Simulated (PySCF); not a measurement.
Choosing a molecule for a target property.

All species are isolated and taken at one optimised geometry (atoms past krypton carry core potentials, spin–orbit coupling is left out). Electronic properties by PySCF.

Dipoles, sizes and rotational constants follow the conformer. The torsions of the flexible species, by atom-mapped SMILES:
- `[CH2:1]=[CH:2][O:3]/[CH:4]=[CH:5]\[O:6][C:7]([CH3:8])=[O:9]`: C1–C2–O3–C4 179°, C2–O3–C4–C5 180°, C4–C5–O6–C7 178°, C5–O6–C7–C8 180°

Task: Wanted: lowest singlet excitation below 4.5 eV (TDDFT PBE0/def2-SVPD) and HOMO energy below -7 eV (PBE0/def2-SVPD), at PBE0-D3(BJ)/def2-SVP geometries. Which candidate meets both?
A. `F[Si](F)(Cl)Cl`
B. `C[C]#[Mo]([F])([F])[F]`
C. `C1COCCN1`
D. `C=CO/C=C\OC(C)=O`
E. `Cc1nn2ccccc2p1`

Result: B. Computed values:
```csv
species,lowest singlet excitation,HOMO energy
C[C]#[Mo]([F])([F])[F],3.41 eV,-7.78 eV
Cc1nn2ccccc2p1,3.75 eV,-5.97 eV
C=CO/C=C\OC(C)=O,5.22 eV,-6.35 eV
C1COCCN1,5.76 eV,-6.24 eV
F[Si](F)(Cl)Cl,8.01 eV,-10.10 eV
```

Run times: 5 timed runs behind this (TDDFT PBE0/def2-SVPD; inputs of 5 to 17 atoms) took 9.5 to 80 s of wall time each (median 30 s), on one thread of AMD EPYC 9R45 or Intel Xeon Platinum 8259CL (where recorded). Some hosts were shared with other jobs, which can slow a run.
